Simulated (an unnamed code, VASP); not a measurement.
**Two plane-wave programs on MgSe**

```
CELL_PARAMETERS angstrom
3.80868 0.00000 0.00000
-1.90434 3.29841 0.00000
0.00000 0.00000 3.48573
ATOMIC_POSITIONS crystal
Mg 0.33333 0.66667 0.50000
Se 0.00000 0.00000 0.00000
```

Alike in both runs: functional PBE; k mesh 6 × 6 × 6; occupations gaussian, width 0.1 eV; no spin polarisation.

The unnamed code relaxed the structure, and its values are those at the end. VASP's run is a single point on that final structure, the one shown.

|  | VASP | unnamed code |
| --- | --- | --- |
| version | VASP 6.6.1 | unnamed code |
| potentials or method | VASP PAW PBE potentials, release 64 (Mg, Se) | scalar-relativistic, plane waves, PAW |
| plane-wave cutoff (eV) | 520 | 420 |
| valence electrons in the cell | 8 | 26 |

```tsv
	VASP	unnamed code	unnamed code less VASP
gap on the k mesh at the Fermi level (eV)	0.43	0.45	+0.022
least direct gap on the mesh (eV)	1.43	1.45	+0.020
pressure (GPa)	-0.1	0.0	+0.10
```

The functional is the same, so the differences come from potentials, cutoffs and numerics. The two sets of potentials don't hold the same shells in valence.

A k mesh can miss the band edges. A hybrid or GW would open this gap; PBE tends to underestimate it.

Cost of the runs:

|  | unnamed code | VASP |
| --- | --- | --- |
| wall time | 10 s | not given |
| run on | 1 thread | 1 core |
| processor | Arm Neoverse V1 | Intel Xeon Platinum 8488C (Sapphire Rapids) |
| launch command | `dft run input.yaml --threads 1 --pin off --max-ram 2048MiB --backend cpu --events-out ev --progress --plain --runs-dir out` | `mpirun -np 1 vasp_std > vasp.out` |

Each time is that of a single run on a host shared with other jobs, which can slow it. The unnamed code's time covers its whole relaxation, of 5 steps. The unnamed code was a development build. These times show the scale of the cost.
